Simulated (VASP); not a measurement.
Crystal: LuSb.

```
Lu Sb
1.0
     0.00000    3.41309    3.41309
     3.41309    0.00000    3.41309
     3.41309    3.41309    0.00000
Lu Sb
1 1
Direct
  0.00000 0.00000 0.00000
  0.50000 0.50000 0.50000
```

The cell was built by a generator and needn't be a form met in nature.

| Item | Value |
| --- | --- |
| Program | VASP 6.6.1 |
| Task | relaxation of cell and atoms |
| Functional | PBE |
| Potentials or basis | VASP PAW PBE potentials, release 64 (Lu, Sb) |
| Cutoff | 600 eV |
| k mesh | 6 × 6 × 6 |
| Occupations | fermi-dirac, width 0.02 eV |
| Spin | no spin polarisation |

At the start: pressure -10.5 GPa; volume 39.76 Å³/atom.

**Question.** Where does the relaxation end?

**Answer.** Over 18 steps the energy falls by 493.2 meV/atom and the volume is 28.45 Å³/atom (-28.5 %); space group Fm-3m (No. 225, to 0.05 Å).

The path:
| step | energy change (eV) | largest force (eV/Å) | pressure (GPa) | volume (Å³) |
| --- | --- | --- | --- | --- |
| 1 | 0.0000 | 0.0000 | -10.47 | 79.52 |
| 2 | -0.9367 | 0.0000 | 4.36 | 53.20 |
| 3 | -0.9861 | 0.0000 | 0.15 | 56.66 |
| 4 | -0.9863 | 0.0000 | -0.13 | 57.06 |
| 5 | -0.9863 | 0.0000 | -0.18 | 57.06 |
| 6 | -0.9863 | 0.0000 | -0.14 | 57.06 |
| 7 | -0.9863 | 0.0000 | -0.21 | 57.06 |
| 8 | -0.9863 | 0.0000 | -0.19 | 57.06 |
| 9 | -0.9863 | 0.0000 | -0.19 | 57.06 |
| 10 | -0.9863 | 0.0000 | -0.18 | 57.06 |
| 11 | -0.9863 | 0.0000 | -0.17 | 57.06 |
| 12 | -0.9863 | 0.0000 | -0.16 | 57.05 |
| 13 | -0.9863 | 0.0000 | -0.15 | 57.05 |
| 14 | -0.9863 | 0.0000 | -0.13 | 57.05 |
| 15 | -0.9863 | 0.0000 | -0.18 | 57.04 |
| 16 | -0.9863 | 0.0000 | -0.13 | 57.02 |
| 17 | -0.9863 | 0.0000 | -0.11 | 56.98 |
| 18 | -0.9863 | 0.0000 | -0.01 | 56.90 |

Final structure:
```
CELL_PARAMETERS angstrom
0.00000 3.05270 3.05270
3.05270 0.00000 3.05270
3.05270 3.05270 0.00000
ATOMIC_POSITIONS crystal
Lu 0.00000 0.00000 0.00000
Sb 0.50000 0.50000 0.50000
```

Caveat: the volume moved by over 15 % at a fixed basis, so the end points are rough.

The PBE cell relaxation behind this (2 atoms in its input) needed 2.7 min of wall time on one MPI rank of Intel Xeon 6975P-C (Granite Rapids). The command was `mpirun -np 1 vasp_std > vasp.out`. The host was shared, so the time is rough.
